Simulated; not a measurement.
Level of theory: DFT PBE, scalar-relativistic, plane waves, PAW, and for the lanthanide a 4f-in-core norm-conserving potential. All cells share a 660 eV cutoff and Γ-centred k meshes spaced at most about 0.3 Å⁻¹ (about 0.25 or finer for metals, 2π included). No spin polarisation in the final relaxations.

These are static total energies at zero pressure.

Two relaxed structures of Pr3F:

1.

```xyz
4
Lattice="6.0504 0.0000 0.0000 0.0000 6.0504 0.0000 0.0000 0.0000 3.4003" Properties=species:S:1:pos:R:3 pbc="T T T"
Pr    0.0000    3.0252    1.7002
Pr    3.0252    0.0000    1.7002
Pr    0.0000    0.0000    1.7002
F     3.0252    3.0252    0.0000
```

2.

```xyz
4
Lattice="4.8777 0.0000 0.0000 0.0000 4.8777 0.0000 0.0000 0.0000 4.8777" Properties=species:S:1:pos:R:3 pbc="T T T"
Pr    0.0000    2.4389    2.4389
Pr    2.4389    0.0000    2.4389
Pr    2.4389    2.4389    0.0000
F     0.0000    0.0000    0.0000
```

Task: Which would you expect to be lower, and how large is the difference?

Result: Cell 2 is lower, by 67 meV/atom. Cell 1 has space group P4/mmm (No. 123), 31.1 Å³/atom and no gap on its mesh; cell 2 has space group Pm-3m (No. 221), 29.0 Å³/atom and no gap. Counting Pr atoms around F (those within 1.25 times the shortest such distance or 1.15 times the sum of covalent radii, 1.27 where that leaves under three; the shortest distance is added where it exceeds 1.18 times the sum of covalent radii), cell 1 has F 8 from 3.5 Å and cell 2 has F 12 from 3.4 Å. The denser one is the lower, and pressure would at first widen the difference. Both come from invented guesses. A third cell relaxed alike, in P6_3/mmc, lies 0.40 eV/atom below the lower of the two.

Cells relaxed within their symmetry can be saddle points.

The lanthanide is trivalent by construction, without f bands, f moments or other valences.

Run times: 3 of the runs behind this (PBE cell relaxation; inputs of 4 to 8 atoms) needed 2.7 to 17 min of wall time each, on one thread of Intel Xeon at 2.5 GHz (Skylake/Cascade Lake). Launch command: `dft run input.yaml --threads 1 --pin off --max-ram 2560MiB --backend cpu --events-out ev --progress --plain --runs-dir out`. The hosts were shared with other jobs. The program was a development build.
